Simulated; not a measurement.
# Calculated with an electronic-structure code: RbCd4P3, settings compared

Launch command:

```bash
dft run input.yaml --threads 1 --pin off --max-ram 2560MiB --backend cpu --events-out ev --progress --plain --runs-dir out
```

input.yaml:

```yaml
crystal:
  lattice:
    - [4.37059542, -0.00209609, 0.00856681]
    - [-0.00209609, 4.3550413, -0.00083784]
    - [0.02124947, -0.00207924, 10.79812861]
  atoms:
    - { symbol: Rb, position: [0.998076, 0.948097, 0.513887] }
    - { symbol: Cd, position: [0.050846, 0.603082, 0.152027] }
    - { symbol: Cd, position: [0.511147, 0.001939, 0.159186] }
    - { symbol: Cd, position: [0.9962, 0.456088, 0.845794] }
    - { symbol: Cd, position: [0.517195, 0.966929, 0.843833] }
    - { symbol: P, position: [0.432804, 0.506513, 0.325486] }
    - { symbol: P, position: [0.505226, 0.540623, 0.71987] }
    - { symbol: P, position: [0.027972, 0.037498, 0.00307] }
kpoints:
  mp_grid: { grid: [4, 4, 2], shift: [0.0, 0.0, 0.0] }
magnetization:
  spin_polarized: false
scf:
  occupations: { method: gaussian, width: 0.0468 }
hamiltonian:
  pseudopotentials: { kind: paw }
  xc: lda
basis:
  ecutwfc: 420
output:
  forces: true
  stress: true
  eigenvalues: true
```

Origin of the cell: a known structure type with other elements, at an estimated volume, so it need not be a known compound.

Output of this run (shortened):

```
Pseudopotentials: kind: paw
Pseudopotential: Rb, paw, valence charge 9, recommended cutoff 420 eV (normal), Rb.paw
Pseudopotential: Cd, paw, valence charge 20, recommended cutoff 420 eV (normal), Cd.paw
Pseudopotential: P, paw, valence charge 5, recommended cutoff 420 eV (normal), P.paw
Functional definition: SPW92
  exchange = slater_x
  correlation = pw_c
Crystal: 8 atoms, lattice volume = 205.532 Å³
Basis set: ecut = 420 eV, 4037 PW (Γ)
Bands: 63, of which v1, the nominal top of the filled ones, is band 52 counted from 1 (51 counted from 0)
Symmetry: 1 space group operations
Space group: P1 (ITA 1), of the structure as read, at distance tolerance 5.9e-5 Å
k-points: 20 of 32 (time reversal used)
[… 8 lines left out …]
Initial density: superposition of atomic densities (neutral atoms: chi_scale 0, normalization atom), corrected by the library's trained network
Functional: x = slater, c = lda
SCF iter   1: F=—  HF=-37819.869215 eV  Δρ=7.50e-3  dr2=1.31e-1  defer=16
SCF iter   2: F=—  HF=-37819.880742 eV  Δρ=8.21e-3  dr2=1.74e-1  defer=92
SCF iter   3: F=—  HF=-37819.833738 eV  Δρ=1.23e-3  dr2=5.55e-3  defer=92
SCF iter   4: F=—  HF=-37819.832509 eV  Δρ=2.51e-4  dr2=2.02e-4  defer=52
SCF iter   5: F=—  HF=-37819.832462 eV  Δρ=7.04e-5  dr2=2.24e-5  defer=52
SCF iter   6: F=—  HF=-37819.832275 eV  Δρ=2.51e-5  dr2=2.08e-6  defer=52
SCF iter   7: F=—  HF=-37819.832274 eV  Δρ=7.11e-6  dr2=1.88e-7  defer=52
SCF iter   8: F=-37819.832274 eV  HF=-37819.832274 eV  Δρ=2.36e-6  dr2=1.49e-8
SCF 1 converged in 8 iterations: F = -37819.832274 eV  dr2 = 1.49e-8
SCF converged after 8 iterations
Free energy (F): -37819.832274 eV
Harris-Foulkes:  -37819.832274 eV  (|F-HF|=7.00e-9)
Internal energy: -37819.830426 eV  (E = F + TS)
E sigma→0 (E₀):  -37819.831350 eV
Entropy (-TS):   -0.001848 eV (-0.231 meV/atom)
Fermi energy:    8.429722 eV
--- Per-component energies (eV) ---
  E_band       = -2070.511699
  E_kinetic    = 2422.507195
  E_local      = -22142.255387  (includes V_loc(G=0)·N_el)
  E_nonlocal   = 443.477260
  E_hartree    = 10317.439731
  E_xc         = -1014.306965
  E_vxc        = -1204.124737  (∫ρ·V_xc dr)
  E_paw        = -19930.009799  (= ΣΔE_a)
  E_vpaw       = -2225.004281  (= ΣTr[D̂ρ^β])
  E_aug_tail   = 0.000051  (compensation charges beyond the density's cutoff)
  E_ewald      = -7920.372101
  E_core_change = 3.689589  (= ΣΔE_core)
  E_smearing   = -0.001848  (= −TS)
  Σ components = -37819.832274   (vs F -37819.832274, Δ=0.00e0)
--- Forces (eV/Å), atoms counted from 1 ---
  atom   1  Rb    -0.063354     0.077832    -0.190626
  atom   2  Cd    -0.806679    -1.604306     0.994136
  atom   3  Cd     0.654583     1.004851     1.142559
  atom   4  Cd     0.195455     0.530482    -0.463717
  atom   5  Cd    -0.040288     1.810383     1.036312
  atom   6  P      0.473456    -0.058207    -1.673093
  atom   7  P     -0.212140    -1.957630    -0.952707
  atom   8  P     -0.201038     0.196577     0.107136
  max |Σ_I F_I| component: 1.81e-5 eV/Å
--- Stress (GPa, compression-positive) ---
       -1.014308       0.578690       1.129736
        0.578690       0.984369       0.864422
        1.129736       0.864422      -2.625724
  P = ⅓ Tr σ = -0.8852 GPa (-8.852 kbar)
```

The same input was run again with these changes:

1. `scf.algorithm` default → direct_min
2. `scf.convergence.dr2_threshold` default → 1.0e-11
3. `scf.n_extra_bands` default → 32
4. `basis.ecutwfc` 420 → "250 eV"; `kpoints.mp_grid.grid` [4, 4, 2] → [6, 6, 3]; `hamiltonian.xc` lda → pbesol

```tsv
run	end	SCF iterations	P (GPa)	max force component (eV/Å)	moment (μB)	ΔE(σ→0) (meV/atom)
base	converged	8	-0.89	1.958	–	0
1	converged	8	-0.89	1.958	–	0.00
2	converged	12	-0.89	1.958	–	0.00
3	converged	8	-0.89	1.958	–	0.00
4	converged	9	1.07	2.077	–	–
```

Energies are compared only where functional, datasets, charge and starting cell are the same.

Not properties of the system: run 4 (too coarse or loose: `basis.ecutwfc` = "250 eV").

Caveats of the base run: the k mesh is coarse if the cell is a metal.

Run 4: the cutoff lies below the datasets' advice.

Time of the base run: 17 s on 1 thread of Arm Neoverse V2 (shared host), peak memory 0.46 GiB, from the program's own first density.
